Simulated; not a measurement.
# SrCu2O3: the cost of one run

Computed with an electronic-structure code (DFT PBE, scalar-relativistic, plane waves, PAW, unless a step's input says otherwise).

1 further run of the same task is left out (it didn't finish).

## 1. The starting structure

The structure is orthorhombic, space group Cmmm (No. 65). The conventional cell has a = 3.931 Å, b = 11.563 Å, c = 3.493 Å, α = 90.00°, β = 90.00°, γ = 90.00°. Sr (site symmetry mmm) has 8 O at 2.63 Å as nearest neighbours. Cu (site symmetry m2m) has 4 O at 1.90 to 1.97 Å as nearest neighbours. Around O (site symmetry mmm) lie 2 Cu at 1.92 Å and 4 Sr at 2.63 Å. O (site symmetry m2m) is surrounded by 3 Cu at 1.90 to 1.97 Å and 2 Sr at 2.63 Å.

Structure file:

```cif
data_structure
_symmetry_space_group_name_H-M 'P 1'
_symmetry_Int_Tables_number 1
_cell_length_a 6.1065
_cell_length_b 6.1065
_cell_length_c 3.4926
_cell_angle_alpha 90.000
_cell_angle_beta 90.000
_cell_angle_gamma 142.445
_cell_volume 79.38
loop_
_atom_site_label
_atom_site_type_symbol
_atom_site_fract_x
_atom_site_fract_y
_atom_site_fract_z
_atom_site_occupancy
Sr1 Sr 0.00000 0.00000 0.50000 1
Cu1 Cu 0.66580 0.33420 0.00000 1
Cu2 Cu 0.33420 0.66580 0.00000 1
O1 O 0.50000 0.50000 0.00000 1
O2 O 0.83010 0.16990 0.00000 1
O3 O 0.16990 0.83010 0.00000 1
```

Source of the structure: the Crystallography Open Database.

(A quick probe on a coarse mesh, which set the mesh and smearing, is not shown.)

## 3. The relaxation

input.yaml

```yaml
crystal:
  lattice:
    - [1.96565, -5.78145, 0.0]
    - [1.96565, 5.78145, 0.0]
    - [0.0, 0.0, 3.4926]
  atoms:
    - { symbol: Sr, position: [0.0, 0.0, 0.5] }
    - { symbol: Cu, position: [0.6658, 0.3342, 0.0], spin: 0.11 }
    - { symbol: Cu, position: [0.3342, 0.6658, 0.0], spin: 0.11 }
    - { symbol: O, position: [0.5, 0.5, 0.0] }
    - { symbol: O, position: [0.8301, 0.1699, 0.0] }
    - { symbol: O, position: [0.1699, 0.8301, 0.0] }
basis:
  ecutwfc: 420
kpoints:
  mp_grid: { grid: [10, 10, 10] }
hamiltonian:
  xc: pbe
scf:
  occupations: { method: gaussian, width: 0.1 }
output:
  forces: true
  stress: true
  eigenvalues: true
  populations: true
  write_density: true
  write_potential: true
  elf: true
  volumetric_format: npy
magnetization:
  spin_polarized: true
relax:
  adjacent_minimum: "off"
  f_tol: 0.005
  max_steps: 80
  cell: { stress_tol: 0.05 }
```

On the command line:

```sh
$ dft run input.yaml --threads 1 --pin off --max-ram 3072MiB --backend cpu --events-out ev --progress --plain --runs-dir out
```

**Question.** How long does this run take on 1 thread of an x86-64 CPU, shared host, and how much memory does it need?

About 11 min, with a peak of 1.1 GiB.
